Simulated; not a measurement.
A crystal relaxed with r2SCAN in a PAW code has space group P4/mmm (No. 123) and a = 2.999 Å, c = 4.234 Å.

```tsv
atom	site	x	y	z
Mg	1a	0.0000	0.0000	0.0000
O	1b	0.0000	0.0000	0.5000
Xx	1d	0.5000	0.5000	0.5000
O	1c	0.5000	0.5000	0.0000
```

r2SCAN gives an indirect gap of 2.34 eV, from R to Γ; the least direct gap is 3.70 eV at Γ. HSE06 gives an indirect gap of 3.50 eV, from R to Γ; the least direct gap is 4.70 eV at Γ. PBE gives an indirect gap of 1.66 eV, from R to Γ; the least direct gap is 2.96 eV at Γ. Meshes: r2SCAN 8×8×6, HSE06 6×6×4, PBE 8×8×6. r2SCAN's ε∞ is 3.9 along all three axes, to this precision.

Q: Which element is Xx?
A. Hg
B. Cd
C. Zn

A: C. Xx is Zn: MgZnO₂, ordered on the rocksalt lattice (P4/mmm) with 4 atoms a cell. Around Mg lie 6 O at 2.12 Å; around O lie 2 Mg at 2.12 Å and 4 Zn at 2.12 Å; around Zn lie 6 O at 2.12 Å; around O lie 2 Zn at 2.12 Å and 4 Mg at 2.12 Å.

These are computed values for a spin-unpolarised cell that may be hypothetical; none is a measurement.

The meshes of the hybrids are coarse, so their gaps aren't converged to the digits shown.

Time and hardware: 7 timed runs behind this (inputs of 4 atoms) took 3.3 to 90 s of wall time each (median 19 s), on 2 threads of Arm Neoverse V1. For example: PBE band structure, 3.3 s; HSE06 single point, 52 s. Each time covers all that its run computed. The hosts were shared with other jobs. The program was a development build.
